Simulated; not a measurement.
# SbBi: the cell at several levels of theory

The task here is to estimate one member of a computed series from the others.

Code: an electronic-structure code. PAW datasets, plane waves, zero pressure. Note: simulated data, non-magnetic, for a generated structure that need not be the stable one.

**Starting point**

In-plane lattice: a = 5.873 Å, b = 4.240 Å, γ = 90.0°; thickness between the outer nuclei 2.69 Å. Near Sb stand 2 Bi at 2.83 Å and 1 Sb at 2.89 Å; near Bi stand 2 Sb at 2.83 Å and 1 Bi at 2.89 Å.

As a file:

```xyz
4
Lattice="5.8727 0.0000 0.0000 0.0000 4.2398 0.0000 0.0000 0.0000 19.0000" Properties=species:S:1:pos:R:3 pbc="T T F"
Sb    0.5285    0.0000   10.8464
Bi    2.4078    2.1199   10.8464
Bi    3.4649    2.1199    8.1536
Sb    5.3441    0.0000    8.1536
```
The sheet repeats along a and b alone.

The first run:

input.yaml reads:

```yaml
crystal:
  lattice:
    - [5.8726748315, 0.0, 0.0]
    - [0.0, 4.2397847564, 0.0]
    - [0.0, 0.0, 19.0]
  atoms:
    - { symbol: Sb, position: [0.09, 0.0, 0.5708641122] }
    - { symbol: Bi, position: [0.41, 0.5, 0.5708641122] }
    - { symbol: Bi, position: [0.59, 0.5, 0.4291358878] }
    - { symbol: Sb, position: [0.91, 0.0, 0.4291358878] }
  periodic: [true, true, false]
kpoints:
  mp_grid: { grid: [4, 6, 1] }
hamiltonian:
  xc: pbe
scf:
  occupations: { method: fermi_dirac, width: 0.02 }
relax:
  f_tol: 0.005
  cell: {}
```

Steps of the session up to this table: Relaxing with PBE; Relaxation with r2SCAN; Relaxing with PBEsol; LDA: cell and atoms; Relaxation with HSE06.

One of the session's tables, all rows but one given; the rest of the session is left out.

It belongs to the step «The cells side by side». 

```
 level  a (Å)  b (Å)  area (Å²/atom)
   PBE  4.844  4.519           5.472
r2SCAN      ?      ?               ?
PBEsol  4.777  4.434           5.294
   LDA  4.722  4.404           5.199
 HSE06  4.872  4.463           5.436
```

Estimate the missing values for r2SCAN.

As computed: a (Å): 5.038; b (Å): 4.415; area (Å²/atom): 5.561. In the column «a (Å)» it is the highest.

The first relaxation changed the area by -12.1 % from the start. LDA gives the smallest cell and r2SCAN the largest; they differ by 7.0 % in area, a mean of 3.4 % in length. LDA's area lies 5.0 % below PBE's. The meshes differ: PBE 4×6×1, r2SCAN 6×6×1, PBEsol 6×6×1, LDA 6×6×1, HSE06 4×4×1.

Limits of these values: Warnings in the runs' records: band table not solved further, slab cell height set.
